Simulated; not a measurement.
**Structures of Ba3Au: which is lowest?**

Plane-wave DFT with scalar-relativistic PAW potentials, cutoff 420 eV, Γ-centred meshes chosen by cell and gap, Gaussian smearing with energies taken to zero width. Every cell was relaxed (cell and atoms) in a run of its own, within the symmetry of its start. Functional: PBE.

Relaxed structures (starts from databases or built by putting these elements on another compound's sites):
A. P6_3/mmc, 8 atoms in the computed cell, a = 6.266 Å, c = 10.415 Å; sites (symmetry × multiplicity) Ba -6m2 × 2 + 3m. × 4, Au -6m2 × 2; start: built
B. P6_3/mmc, 8 atoms in the computed cell, a = 10.715 Å, c = 4.480 Å; sites (symmetry × multiplicity) Ba mm2 × 6, Au -6m2 × 2; start: built
C. Pm-3m, 4 atoms in the computed cell, a = 5.542 Å; sites (symmetry × multiplicity) Ba 4/mm.m × 3, Au m-3m × 1; start: built

Question: Rank them by energy. Could pressure change the order?

Answer:
```csv
structure,group,E − E(lowest) (meV/atom),V (Å³/atom),gap on mesh (eV)
A,P6_3/mmc,0.0,44.26,0.00
B,P6_3/mmc,26.3,55.69,0.00
C,Pm-3m,147,42.56,0.00
```

A is lowest, 26 meV/atom under B. C is denser by 1.70 Å³/atom, so pressure favours it: ΔE/ΔV, with ΔE in eV and 1 eV/Å³ = 160.2 GPa, gives about 14 GPa for equal enthalpy if both cells were rigid, a rough figure since the two compress differently. Other structures may lie lower than all of these, and vibrations aren't counted.

Spin-orbit coupling is left out, which matters for the bands of heavy elements.

Timing: 3 timed runs behind this (PBE cell relaxation; inputs of 4 to 8 atoms) needed 12 to 80 s of wall time each, on one thread of Intel Xeon 6975P-C (Granite Rapids). Launch command: `dft run input.yaml --threads 1 --pin off --max-ram 2560MiB --backend cpu --events-out ev --progress --plain --runs-dir out`. The hosts were shared with other jobs. The program was a development build.
